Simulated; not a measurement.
KF, KCl, KBr: one prototype (zincblende), with F, Cl, Br on the same site. Each was relaxed with r2SCAN, and the gaps are read on those cells (d direct, i indirect). No spin polarisation and no zero-point or thermal terms; whether a cell exists isn't addressed.

Question: Order them by the HSE06 gap, smallest first (an overlap counts as negative).
A. KCl
B. KBr
C. KF

Answer: B (5.39 eV), A (6.02 eV), C (7.04 eV).

Question: And by the lattice length a, shortest first.
A. KCl
B. KBr
C. KF

Answer: C (5.871 Å), A (7.015 Å), B (7.377 Å).

Question: And by the mean ε∞ (r2SCAN), smallest first.
A. KF
B. KCl
C. KBr

Answer: A (1.7), B (1.9), C (2.0).

Spin-orbit coupling is left out.

The meshes of the hybrids are coarse, so their gaps aren't converged to the digits shown.

Cost: 24 timed runs behind this (inputs of 2 atoms) took 1.8 to 54 s of wall time each (median 10 s), on 2 threads of Arm Neoverse N1 or Arm Neoverse V1. The hosts were shared, and the program was a development build.
